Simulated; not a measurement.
A relaxed cell of CsH is given with its symmetry left out. The cell was found from a structure generator's guess, not taken from experiment.

Level of theory: DFT PBE, scalar-relativistic, plane waves, PAW. Cutoff 420 eV, Γ-centred mesh, Gaussian smearing, no spin polarisation.

```yaml
crystal:
  lattice:
    - [4.99492, 0.00000, 0.00000]
    - [-2.49746, 4.32573, 0.00000]
    - [0.00000, 0.00000, 15.83474]
  atoms:
    - { symbol: Cs, position: [0.00000, 0.00000, 0.99703] }
    - { symbol: Cs, position: [0.33333, 0.66667, 0.24809] }
    - { symbol: Cs, position: [0.00000, 0.00000, 0.49703] }
    - { symbol: Cs, position: [0.66667, 0.33333, 0.74809] }
    - { symbol: H, position: [0.00000, 0.00000, 0.18963] }
    - { symbol: H, position: [0.33333, 0.66667, 0.43839] }
    - { symbol: H, position: [0.00000, 0.00000, 0.68963] }
    - { symbol: H, position: [0.66667, 0.33333, 0.93839] }
```

Formation energies are uncorrected and refer to the elements' standard structures at the same level (H₂ as a molecule).

**Question.** What space group does it have?

**Answer.** P6_3mc (No. 186). Conventional cell: a = 4.995 Å, c = 15.835 Å. Cs on its first site is surrounded by 4 H at 3.03–3.05 Å; around Cs on its second site lie 4 H at 3.01–3.03 Å; around H on its first site lie 4 Cs at 3.03–3.05 Å; H on its second site has 4 Cs at 3.01–3.03 Å.

**Question.** How far does it lie from the elements in energy?

**Answer.** −0.110 eV/atom. It lies below the elements, which doesn't yet make it stable against other compounds or structures.

**Question.** Is it a metal?

**Answer.** No, the gap on the 6×6×2 mesh is 3.08 eV.

**Question.** From what recipe could a structure generator have reached it?

**Answer.** One such recipe: close-packed metal layers stacked ABAC, next cell at A, with sites between them filled layer by layer (P6_3mc, No. 186). Other recipes can lead to the same cell.

The last run used a 6×6×2 mesh (in the run's order of axes) for its 8-atom cell and Gaussian smearing of 0.02 eV. Kohn–Sham gaps at this level usually fall short of measured ones. With hydrogen, zero-point motion can shift formation energies by some tens of meV/atom. A later test with randomly moved atoms came back to the same energy, though modes that don't fit the test's cell weren't probed.

Wall times with 8 atoms in the input, where recorded: PBE single point, 10 s; PBE cell relaxation, 2.5 min. They ran on one thread of Arm Neoverse N1. Launch command: `dft run input.yaml --threads 1 --pin off --max-ram 2560MiB --backend cpu --events-out ev --progress --plain --runs-dir out`. Each time covers all that its run computed. The hosts were shared, and the program was a development build.
